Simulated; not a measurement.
# Cs2O: further runs on the relaxed cell

One table from this session's results is given with a row withheld; the runs are named, their logs left out.

Program: an electronic-structure code. Level of theory: DFT PBE, scalar-relativistic, plane waves, PAW. These are calculated values, not measurements.

2 further runs of the same task are left out: 2 set aside as unsound or not needed.

## Starting point

It takes space group R-3m (No. 166, trigonal). Conventional cell: a = 4.252 Å, b = 4.252 Å, c = 22.592 Å, α = 90.00°, β = 90.00°, γ = 120.00°. Cs (site symmetry 3m) has 3 O at 2.88 Å as nearest neighbours. O (site symmetry -3m) has 6 Cs at 2.88 Å as nearest neighbours.

As a file:

```
Cs O
1.0
     2.12593    1.22741    7.53076
    -2.12593    1.22741    7.53076
     0.00000   -2.45482    7.53076
Cs O
2 1
Direct
  0.26628 0.26628 0.26628
  0.73372 0.73372 0.73372
  0.00000 0.00000 0.00000
```

This cell was relaxed beforehand with the same method: volume 39.30 Å³/atom, gap on the mesh 0.54 eV.

The first run:

The input, input.yaml:

```yaml
crystal:
  lattice:
    - [2.1044574808, 1.215009093, 7.4546894391]
    - [-2.1044574808, 1.215009093, 7.4546894391]
    - [0.0, -2.4300181862, 7.4546894391]
  atoms:
    - { symbol: Cs, position: [0.266275765, 0.266275765, 0.266275765] }
    - { symbol: Cs, position: [0.733724235, 0.733724235, 0.733724235] }
    - { symbol: O, position: [0.0, 0.0, 0.0] }
basis:
  ecutwfc: 420
kpoints:
  mp_grid: { grid: [12, 12, 12] }
hamiltonian:
  xc: pbe
scf:
  occupations: { method: gaussian, width: 0.02 }
output:
  forces: true
  stress: true
  eigenvalues: true
relax:
  adjacent_minimum: "off"
  f_tol: 0.01
  max_steps: 30
  cell: { stress_tol: 0.1, fix: [volume] }
```

Run with:

```console
> dft run input.yaml --threads 1 --pin off --max-ram 2560MiB --backend cpu --events-out ev --progress --plain --runs-dir out
```

Among the steps run: Point at V/V0 = 0.97; The cell scaled to 1.03 of its volume; Volume × 0.94; Point at V/V0 = 1.06; Volume × 0.91; Point at V/V0 = 1.10; Point at V/V0 = 0.88.

One table of the session follows, with a row left open; its other results are not shown here.

| volume (Å³/atom) | energy above the lowest point (meV/atom) | pressure (GPa) | gap on the mesh (eV) |
| --- | --- | --- | --- |
| 34.585 | 7.0 | 0.62 | 0.94 |
| 35.764 | 3.4 | 0.38 | 0.82 |
| 36.943 | 1.4 | 0.21 | 0.71 |
| 38.122 | ? | ? | ? |
| 39.301 | 0.0 | 0.00 | 0.54 |
| 40.480 | 0.1 | -0.05 | 0.47 |
| 41.659 | 0.4 | -0.10 | 0.42 |
| 43.231 | 1.0 | -0.10 | 0.37 |

Q: Estimate the row for volume (Å³/atom) = 38.122 from the others.

Worked estimate for «energy above the lowest point (meV/atom)». A straight line through the neighbours (36.943, 1.4) and (39.301, 0.0) gives 1.4 + (0.0 − 1.4) × (38.122 − 36.943) / (39.301 − 36.943) = 0.7; a parabola fitted to 4 rows on both sides gives 0.3.

The run gave: energy above the lowest point (meV/atom): 0.4; pressure (GPa): 0.10; gap on the mesh (eV): 0.62. In «energy above the lowest point (meV/atom)» the line misses by +0.3 and the parabola by -0.1.

Wall-clock times with 3 atoms in the input, where recorded: PBE cell relaxation, 25 s; PBE fixed-volume relaxation (7 runs), 65 s to 1.7 min each. They ran on one thread of Intel Xeon 6975P-C (Granite Rapids). Each time covers all that its run computed. The hosts were shared with other jobs. The program was a development build.
